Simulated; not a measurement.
Theory: DFT PBE, scalar-relativistic, plane waves, PAW. Settings: cutoff 420 eV, Γ-centred meshes spaced at most about 0.3 Å⁻¹, and about 0.25 Å⁻¹ or finer for metals (2π included), Gaussian smearing. No spin polarisation.

All energies are static (0 K, no zero-point motion).

Task: Order these relaxed structures of SiBr by energy, lowest first, with the energy over the lowest of them.
A. Space group P6_3mc (No. 186), hexagonal, a = 3.332 Å, c = 10.320 Å. Around Si lie 3 Br at 2.72 Å, 1 Br at 3.24 Å and 6 Si at 3.33 Å; Br has 3 Si at 2.72 Å, 1 Si at 3.24 Å and 6 Br at 3.33 Å.
B. Space group Pm-3m (No. 221), cubic, a = 3.522 Å. Si has 8 Br at 3.05 Å and 6 Si at 3.52 Å; around Br lie 8 Si at 3.05 Å and 6 Br at 3.52 Å.
C. Space group P6_3/mmc (No. 194), hexagonal, a = 4.813 Å, c = 5.105 Å. Si has 2 Si at 2.55 Å and 6 Br at 3.06 Å; around Br lie 6 Si at 3.06 Å and 6 Br at 3.77 Å.
D. Space group Immm (No. 71), orthorhombic, a = 3.501 Å, b = 6.503 Å, c = 8.625 Å. Si has 1 Si at 2.39 Å, 2 Br at 2.74 Å and 4 Br at 3.27 Å; Br is surrounded by 2 Si at 2.74 Å.

Result: C (0 meV/atom), D (31 meV/atom), A (107 meV/atom), B (268 meV/atom). Forms: C P6_3/mmc; D Immm; A P6_3mc; B caesium chloride type, Pm-3m. Counting Br atoms around Si (those within 1.25 times the shortest such distance or 1.15 times the sum of covalent radii; a plus sign parts nearer from farther groups; the shortest distance is added where it exceeds 1.18 times the sum of covalent radii): C has Si 6 from 3.1 Å; D has Si 2+4 from 2.7 Å; A has Si 3+1; B has Si 8 from 3.0 Å. C holds Si–Si chains (shortest 2.55 Å); D holds Si–Si pairs (shortest 2.39 Å) (bonds between like non-metal atoms; other contacts aren't counted). All come from invented guesses. Even the lowest of the cells shown lies +0.39 eV/atom against the elements.

No dispersion correction is applied, so the spacing and binding between layers, chains or molecules are poorly described (Immm, P6_3mc), and this can change margins and order among such cells. In Pm-3m an odd number of electrons in the primitive cell allows no gap without spin; a larger cell or a magnetic state could open one. Cells relaxed within their symmetry can be saddle points. Some structure types and database cells were kept out of the candidates from the start, so a known form may be missing.
